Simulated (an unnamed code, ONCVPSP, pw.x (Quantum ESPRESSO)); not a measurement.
**phosphorus (P): does the ONCV potential hold in the solid?**

ONCVPSP 4.0.1.1 (patched build) input, shortened (lines: element, Z, core and valence counts, functional; n l f; lmax; l rc ep ncon nbas qcut; lloc lpopt rc5 dvloc0; l nproj debl; icmod fcfact rcfact), PBE, scalar-relativistic:

```
  P 15.00    3    2        4      upf
    1    0    2.00
    2    0    2.00
    2    1    6.00
    3    0    2.00
    3    1    3.00
    2
    0    1.70    0.00    4    7    4.20
    1    1.50    0.00    4    7    6.40
    2    1.60    0.25    4    9    5.50
    4    5    1.30    4.00
    0    1    0.60
    1    2    1.00
    2    1    3.20
    3    5.25    1.45
```

Crystal test: sc P in pw.x 7.5, no spin, 13³ k-points, Fermi–Dirac smearing 0.01 Ry, cutoffs 85/340 Ry. The reference is all-electron LAPW (unnamed code) with the same functional, mesh and smearing; V0 and B0 come from Birch–Murnaghan fits to the pressures at five volumes. Errors are pseudo minus all-electron; Δ is the rms difference of the E(V) curves that follow from these fits, minima aligned, over ±6 % about the mean V0. Mesh and smearing are coarse, so the numbers serve the comparison and aren't converged zero-temperature values; the lattice is a test structure that the element need not adopt.

```tsv
V (Å³/atom)	P all-electron (GPa)	P pseudo (GPa)
13.890	7.01	6.43
14.255	3.42	2.87
14.621	0.27	-0.22
14.987	-2.41	-2.84
15.352	-4.62	-5.00
```

All-electron: a0 = 2.447 Å (V0 = 14.66 Å³/atom), B0 = 113.3 GPa.

Pseudopotential: mean pressure error (GPa): -0.49; a0 (Å): 2.444; a0 error (%): -0.14; B0 error (%): +0.4; Δ (meV/atom): 1.6.

Problem. At the middle volume, how do free energy and pressure move when the wave cutoff is lowered (ecutrho kept at four times it)?

Solution.

```
cutoff (Ry)  shift of F (meV/atom)  shift of P (GPa)
         38                  +24.7             -0.18
         51                  +17.7             +0.00
         68                   +6.4             -0.20
```

The run at the middle volume (84 k-points, 8 iterations) took about 13 s on one core of a shared host (Neoverse-V2, 96 threads, 742 GiB, load 90).
